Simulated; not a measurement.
Input and command of a plane-wave DFT calculation:

```yaml
crystal:
  lattice:
    - [4.5771432395, 0.0, 0.0]
    - [0.0, 4.5771432395, 0.0]
    - [0.0, 0.0, 4.5771432395]
  atoms:
    - { symbol: Cu, position: [0.0, 0.0, 0.0] }
    - { symbol: S, position: [0.5, 0.0, 0.0] }
    - { symbol: S, position: [0.0, 0.5, 0.0] }
    - { symbol: S, position: [0.0, 0.0, 0.5] }
basis:
  ecutwfc: 420
kpoints:
  mp_grid: { grid: [10, 10, 10] }
hamiltonian:
  xc: pbe
scf:
  occupations: { method: gaussian, width: 0.1 }
output:
  forces: true
  stress: true
  eigenvalues: true
relax:
  adjacent_minimum: "off"
  f_tol: 0.01
  max_steps: 80
  cell: { stress_tol: 0.05 }
```

```bash
dft run input.yaml --threads 1 --pin off --max-ram 2560MiB --backend cpu --events-out ev --progress --plain --runs-dir out
```

Processor: Arm Neoverse V2, 1 thread, on a host shared with other jobs.

Problem. Estimate time, memory and problem size.

Solution. About 25 s on 1 thread of Arm Neoverse V2 (shared host), peak memory 0.4 GiB. It solves 23 bands at 56 k points (the mesh reduced by the symmetry that the task leaves, which can be less than the crystal's) with about 1863 plane waves (on the last cell), in 23 SCF iterations over 4 ionic steps.
